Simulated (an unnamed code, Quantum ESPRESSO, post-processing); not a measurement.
# Ca(111), 5 layers, one monolayer of S on hcp sites: vacuum level and surface dipole, part 5 of 6

How much energy does it take to lift an electron out of Ca(111), 5 layers, one monolayer of S on hcp sites, and how far do the settings matter?

Quantum ESPRESSO 7.5; plane-wave DFT, PBE, GBRV ultrasoft pseudopotentials; geometry and cross-check by the unnamed code with PAW datasets.

So far. Step 9 (Ground state: PBE, SG15 norm-conserving): The upper face goes from 6.983 eV (PBE, GBRV) to 6.995 eV, a change of +0.011 eV, a small one, from the pseudopotentials and their cutoffs. Step 10 (Self-consistent run: PW91, GBRV ultrasoft): The upper face goes from 6.983 eV (PBE, GBRV) to 7.022 eV, a change of +0.039 eV.

## (11) SCF with pw.x: revPBE, GBRV ultrasoft

Level of this step: plane-wave DFT, revPBE, GBRV ultrasoft pseudopotentials made under PBE (Quantum ESPRESSO 7.5). input_dft overrides the functional of the files.

File gbrv-revpbe.in:

```
&control
  prefix = 'gbrv-revpbe'
  outdir = './out'
  pseudo_dir = './pseudo'
  calculation = 'scf'
  tprnfor = .true.
/
&system
  ibrav = 0
  nat = 6
  ntyp = 2
  ecutwfc = 40
  ecutrho = 200
  input_dft = 'revpbe'
  occupations = 'smearing'
  smearing = 'mv'
  degauss = 0.02
  assume_isolated = 'esm'
  esm_bc = 'bc1'
/
&electrons
  conv_thr = 1e-07
  mixing_beta = 0.4
  electron_maxstep = 120
  mixing_mode = 'local-TF'
/
ATOMIC_SPECIES
  Ca  40.0780  ca_pbe_v1.uspp.F.UPF
  S   32.0600  s_pbe_v1.4.uspp.F.UPF
CELL_PARAMETERS angstrom
  3.94565583902055 0.00000000000000 0.00000000000000
  1.97282791951028 3.41703819118220 0.00000000000000
  0.00000000000000 0.00000000000000 31.88645800830000
ATOMIC_POSITIONS crystal
  Ca  0.666666666667 0.666666666667 -0.217762922040
  Ca  -0.000000000000 -0.000000000000 -0.116728981440
  Ca  0.333333333333 0.333333333333 -0.015695040940
  Ca  0.666666666667 0.666666666667 0.083582865871
  Ca  -0.000000000000 -0.000000000000 0.185424021345
  S   0.666666666667 0.666666666667 0.217762922040
K_POINTS automatic
  6 6 1 0 0 0
```

The run is started by

```bash
$ OMP_NUM_THREADS=1 mpirun -n 4 pw.x -nk 2 -in gbrv-revpbe.in > gbrv-revpbe.out
```

The log of the run:

```text
[banner, memory and clock lines left out]
Program PWSCF v.7.5 starts
[citation notice left out]

[...]
Message from routine setup:
[...]
bravais-lattice index     =            0
     lattice parameter (alat)  =       7.4562  a.u.
     unit-cell volume          =    2901.1616 (a.u.)^3
     number of atoms/cell      =            6
     number of atomic types    =            2
     number of electrons       =        56.00
     number of Kohn-Sham states=           34
     kinetic-energy cutoff     =      40.0000  Ry
     charge density cutoff     =     200.0000  Ry
     scf convergence threshold =      1.0E-07
     mixing beta               =       0.4000
     number of iterations used =            8  local-TF  mixing
     Exchange-correlation= REVPBE
                           (   1   4   4   4   0   0   0)

     Effective Screening Medium Method
     Boundary Conditions: Vacuum-Slab-Vacuum
     total charge in unit cell        =   0.0000
     grid points for fit at edges     =        4

[...]
PseudoPot. # 1 for Ca read from file:
     ./pseudo/ca_pbe_v1.uspp.F.UPF
     Pseudo is Ultrasoft + core correction, Zval = 10.0
     Generated by new atomic code, or converted to UPF format
     Using radial grid of  845 points,  6 beta functions with:
                l(1) =   0
                l(2) =   0
                l(3) =   1
                l(4) =   1
                l(5) =   2
                l(6) =   2
     Q(r) pseudized with  8 coefficients,  rinner =    1.500   1.500   1.500
                                                       1.500   1.500

     PseudoPot. # 2 for S  read from file:
     ./pseudo/s_pbe_v1.4.uspp.F.UPF
     Pseudo is Ultrasoft + core correction, Zval =  6.0
     Generated by new atomic code, or converted to UPF format
     Using radial grid of  907 points,  6 beta functions with:
                l(1) =   0
                l(2) =   0
                l(3) =   1
                l(4) =   1
                l(5) =   2
                l(6) =   2
     Q(r) pseudized with  8 coefficients,  rinner =    1.300   1.300   1.300
                                                       1.300   1.300

     atomic species   valence    mass     pseudopotential
     Ca               10.00    40.07800     Ca( 1.00)
     S                 6.00    32.06000     S ( 1.00)

      6 Sym. Ops. (no inversion) found

[...]
number of k points=     7  Marzari-Vanderbilt smearing, width (Ry)=  0.0200
[...]
Dense  grid:   138559 G-vectors     FFT dimensions: (  36,  36, 288)

     Smooth grid:    98673 G-vectors     FFT dimensions: (  30,  30, 243)

     Initial potential from superposition of free atoms

     starting charge      55.9727, renormalised to      56.0000

     negative rho (up, down):  3.437E-05 0.000E+00
     Starting wfcs are   54 randomized atomic wfcs

     Self-consistent Calculation

     iteration #  1     ecut=    40.00 Ry     beta= 0.40
     Davidson diagonalization with overlap
     ethr =  1.00E-02,  avg # of iterations =  1.0

     total energy              =    -398.91208948 Ry
     estimated scf accuracy    <       0.91541642 Ry

     iteration #  2     ecut=    40.00 Ry     beta= 0.40
[...]
negative rho (up, down):  2.816E-06 0.000E+00

[...]
total energy              =    -399.08845123 Ry
     estimated scf accuracy    <       1.34588691 Ry

     iteration #  3     ecut=    40.00 Ry     beta= 0.40
[...]
negative rho (up, down):  1.723E-05 0.000E+00

[...]
total energy              =    -398.87699348 Ry
     estimated scf accuracy    <       1.93374351 Ry

     iteration #  4     ecut=    40.00 Ry     beta= 0.40
[...]
negative rho (up, down):  4.490E-04 0.000E+00

[...]
total energy              =    -398.96497470 Ry
     estimated scf accuracy    <       0.12523191 Ry

     iteration #  5     ecut=    40.00 Ry     beta= 0.40
[...]
c_bands:  3 eigenvalues not converged
     c_bands:  3 eigenvalues not converged
     c_bands:  1 eigenvalues not converged
[...]
negative rho (up, down):  4.900E-04 0.000E+00

[...]
total energy              =    -399.06507899 Ry
     estimated scf accuracy    <       0.11068902 Ry

     iteration #  6     ecut=    40.00 Ry     beta= 0.40
[...]
negative rho (up, down):  1.038E-03 0.000E+00

[...]
total energy              =    -399.03145093 Ry
     estimated scf accuracy    <       0.11556274 Ry

[...]
iteration # 47     ecut=    40.00 Ry     beta= 0.40
[...]
negative rho (up, down):  3.577E-05 0.000E+00

[...]
total energy              =    -399.05786255 Ry
     estimated scf accuracy    <       0.00000018 Ry

     iteration # 48     ecut=    40.00 Ry     beta= 0.40
[...]
negative rho (up, down):  3.543E-05 0.000E+00

[...]
total energy              =    -399.05786252 Ry
     estimated scf accuracy    <       0.00000019 Ry

     iteration # 49     ecut=    40.00 Ry     beta= 0.40
[...]
negative rho (up, down):  3.601E-05 0.000E+00

[...]
total energy              =    -399.05786255 Ry
     estimated scf accuracy    <       0.00000011 Ry

     iteration # 50     ecut=    40.00 Ry     beta= 0.40
[...]
negative rho (up, down):  4.840E-05 0.000E+00

[...]
End of self-consistent calculation

          k = 0.0000 0.0000 0.0000 ( 12415 PWs)   bands (ev):

   -47.5222 -47.2939 -47.1257 -47.1059 -43.7645 -28.5373 -28.4019 -28.4019
   -28.2924 -28.1936 -28.1936 -28.1160 -28.0531 -28.0390 -28.0390 -28.0194
   -28.0194 -24.9812 -24.7676 -24.7676 -15.3031  -8.7788  -8.3304  -7.5691
    -6.7339  -6.1746  -5.2893  -5.2893  -4.9748  -4.3940  -3.8642  -3.3191
    -2.8207  -2.7993

          k = 0.0000 0.1925 0.0000 ( 12467 PWs)   bands (ev):

   -47.5203 -47.2920 -47.1237 -47.1041 -43.7615 -28.5341 -28.4248 -28.4074
   -28.2884 -28.2174 -28.1992 -28.1112 -28.0662 -28.0498 -28.0449 -28.0407
   -28.0246 -24.9742 -24.8163 -24.7771 -15.1927  -8.3788  -7.9446  -7.2116
    -6.4482  -5.9132  -5.6372  -5.2341  -4.8670  -4.2610  -3.8073  -3.3969
    -3.2656  -3.1743

[...]
the Fermi energy is    -4.9096 ev

!    total energy              =    -399.05785851 Ry
     estimated scf accuracy    <       0.00000008 Ry
     smearing contrib. (-TS)   =       0.00270385 Ry
     internal energy E=F+TS    =    -399.06056236 Ry

     The total energy is F=E-TS. E is the sum of the following terms:
     one-electron contribution =    8526.79326796 Ry
     hartree contribution      =   -4277.99376865 Ry
     xc contribution           =     -67.82951736 Ry
     ewald contribution        =   -4580.03054431 Ry

     convergence has been achieved in  50 iterations

     negative rho (up, down):  4.840E-05 0.000E+00

     Forces acting on atoms (cartesian axes, Ry/au):

     atom    1 type  1   force =    -0.00000000   -0.00000000    0.00079938
     atom    2 type  1   force =     0.00000000    0.00000000   -0.00085827
     atom    3 type  1   force =     0.00000000    0.00000000   -0.00166046
     atom    4 type  1   force =     0.00000000    0.00000000    0.00162842
     atom    5 type  1   force =    -0.00000000   -0.00000000    0.00330239
     atom    6 type  2   force =     0.00000000    0.00000000   -0.00342694

     Total force =     0.005425     Total SCF correction =     0.001010
     SCF correction compared to forces is large: reduce conv_thr to get better values

[...]
```

Read from the output:

```
free energy                                                    : -5429.4588 eV
Fermi energy                                                   : -4.910 eV
vacuum line at the lower end of the cell, over the Fermi level : 2.913 eV
vacuum line at the upper end of the cell, over the Fermi level : 6.906 eV
```

Electrostatic potential energy of an electron; zero at the Fermi level. Table of potential energy, planar mean by z:

| z (Å) | potential energy, planar mean (eV) |
| --- | --- |
| -15 | 2.91 |
| -14 | 2.91 |
| -13 | 2.91 |
| -12 | 2.91 |
| -11 | 2.90 |
| -10 | 2.81 |
| -9 | 2.27 |
| -8 | -0.508 |
| -7 | -11.5 |
| -6 | -0.592 |
| -5 | 1.04 |
| -4 | -9.47 |
| -3 | -2.65 |
| -2 | 1.56 |
| -1 | -5.94 |
| 0 | -5.92 |
| 1 | 1.39 |
| 2 | -3.39 |
| 3 | -8.74 |
| 4 | 0.669 |
| 5 | 0.152 |
| 6 | -9.03 |
| 7 | -6.80 |
| 8 | 5.62 |
| 9 | 6.85 |
| 10 | 6.90 |
| 11 | 6.91 |
| 12 | 6.91 |
| 13 | 6.91 |
| 14 | 6.91 |
| 15 | 6.91 |

The upper face goes from 6.983 eV (PBE, GBRV) to 6.906 eV, a change of -0.078 eV.

## (12) All levels side by side

All levels:

| level | upper face (eV) | lower face (eV) | dipole (e Å) | CPU time (s) |
| --- | --- | --- | --- | --- |
| QE PBE GBRV, sawtooth | 6.99 | 2.964 | -0.2999 | - |
| QE PBE GBRV, ESM bc1 | 6.983 | 2.975 | - | - |
| QE PBE SG15 norm-conserving, ESM bc1 | 6.995 | 2.96 | - | - |
| QE PW91 GBRV ultrasoft, ESM bc1 | 7.022 | 2.976 | - | - |
| QE revPBE GBRV ultrasoft, ESM bc1 | 6.906 | 2.913 | - | - |
| unnamed-code PBE PAW, sawtooth (time of the whole relaxation) | 6.728 | 3.006 | -0.2773 | 85.75 |

The times are CPU seconds on a shared host.

[end of part 5 of 6]

[Logs are printed without paths, hosts, clocks, repeated set-up lines and the standing remarks that a program may print on its own settings, such as how far it seeks lower states.]

[Hosts, paths, dates, database ids (printed as entryN), source tags and the programs' standing remarks are cut or masked in the printed files.]

[Maps of the electrostatic potential energy from the unnamed code leave out the sawtooth potential of an applied field or a dipole correction, so their vacuum need not be flat; planar profiles and work functions include it.]
